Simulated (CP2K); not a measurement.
RuN:

```
Ru N
1.0
     3.18882    0.00000    0.00000
     1.59441    2.76160    0.00000
     1.59441    0.92053    2.60366
Ru N
1 1
Direct
  0.50000 0.50000 0.50000
  0.00000 0.00000 0.00000
```

The cell comes from a database or a generator and needn't be the stable form of this composition.

Base run:

| Quantity | Value |
| --- | --- |
| Program | CP2K 2026.2 |
| Functional | vdW-DF-cx |
| Potentials or basis | POTENTIAL_UZH Ru GTH-PBE-q16, N GTH-PBE-q5; TZVP-MOLOPT-PBE-GTH basis |
| Density cutoff | 9184 eV |
| k mesh | 10 × 10 × 10 |
| Occupations | fermi-dirac, width 0.05 eV |
| Spin | no spin polarisation |

Its results: band gap on the k mesh none (metal or under the smearing width); pressure -34.9 GPa.

After a change of settings the same cell gave: band gap on the k mesh none (metal or under the smearing width); pressure -24.7 GPa. Which change was it?
A. functional from vdW-DF-cx to RPBE
B. functional from vdW-DF-cx to LDA
C. functional from vdW-DF-cx to HLE16
D. functional from vdW-DF-cx to PBEsol

A.

Caveats: the potentials were made for another functional, which shifts forces and pressure; the basis of atomic orbitals isn't converged, which shifts pressures, moduli and gaps; the pressure on the cell as given is tens of GPa (some runs).

Run times: 7 timed runs behind this (inputs of 2 atoms) needed 63 s to 3.3 min of wall time each (median 65 s), on one thread of Arm Neoverse V2. Of these: PBE single point, 63 s; RPBE single point, 64 s; PBEsol band structure, 65 s; HLE16 single point, 1.8 min. The times give a sense of scale, and aren't a controlled comparison. The hosts were shared with other jobs, which can slow a run.
